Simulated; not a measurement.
## Two states of GdGeAu

```
Ge Au Gd
1.0
     2.22594    3.85544    0.00000
    -2.22594    3.85544    0.00000
     0.00000    0.00000    7.37802
Ge Au Gd
2 2 2
Direct
  0.33330 0.33340 0.82500
  0.66660 0.66670 0.32500
  0.33330 0.33340 0.25000
  0.66660 0.66670 0.75000
  0.00000 0.00000 0.03410
  0.00000 0.00000 0.53410
```

Level: PBE; 420 eV; 5×5×3 Γ-centred mesh; fermi-dirac occupations (width 0.1 eV); the program, fixed geometry.

State A: Gd5 up, Gd6 up (collinear spin). State B: Gd5 up, Gd6 down (collinear spin).

Task: Which state is lower, and how do they differ?

Result: State A is lower by 2.3 meV an atom at zero smearing; in free energy at this smearing B lies +1.4 meV an atom from A. So small a gap isn't resolved on this mesh where a state is a metal.

```csv
state,free energy (meV/atom),largest moment in a small sphere (μB),net moment (μB/cell),gap on mesh (eV),pressure (GPa),largest force (eV/Å)
A,0.0,6.91,13.90,metal,3.0,0.07
B,1.4,6.92,0.00,metal,3.1,0.07
```

Origin: a known structure type with other elements, at an estimated volume, so it need not be a known compound. Caveats: the k mesh is coarse if the cell is a metal; f shells without a U or exact exchange are poorly placed.

Time and hardware: of two timed runs behind this (inputs of 6 atoms), the shorter took 2.6 min of wall time and the longer 2.8 min, on one thread (processor not recorded). The program was a development build.
